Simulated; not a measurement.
Property card for NaSbF6

Method: DFT PBE, scalar-relativistic, plane waves, PAW.

Settings: cutoff 420 eV, Γ-centred mesh 6×6×4 on the computed 8-atom cell, Gaussian smearing of 0.02 eV; no spin polarisation.

The structure is relaxed at this level of theory with its symmetry kept, and needn't be the ground state of this composition.

Space group P-6m2 (No. 187), hexagonal, a = 5.731 Å, c = 5.482 Å. Na has 6 F at 2.36 Å; around Sb lie 6 F at 1.93 Å; F has 1 Sb at 1.93 Å and 1 Na at 2.36 Å.

| Property | Result |
| --- | --- |
| Volume per atom | 19.49 Å³ |
| Formation energy from the elements' standard states (uncorrected) | -2.360 eV/atom |
| Kohn–Sham band gap | 3.76 eV |
| Orbital (Löwdin) character of the top 1 eV of the valence band | F 2p 99 % |
| Orbital (Löwdin) character of the lowest 1 eV of the conduction band | Sb 5s 48 %, F 2p 42 % |
| Bader charge by site (e) | Na (1 in the cell) 0.93, Sb (1 in the cell) 3.19, F (6 in the cell) -0.69 |

Spin-orbit coupling is left out, which matters for the bands of heavy elements.

The cell was found from a structure generator's guess, not taken from experiment. Kohn–Sham gaps at this level usually fall short of measured ones. Löwdin shares on free-atom orbitals overweight diffuse shells in the empty bands.

Wall time of the runs with 8 atoms in the input, where recorded: PBE cell relaxation, 93 s; PBE single point, 4.7 min. They ran on one thread of Arm Neoverse N1. The times give a sense of scale, and aren't a controlled comparison. The hosts were shared with other jobs. The program was a development build.
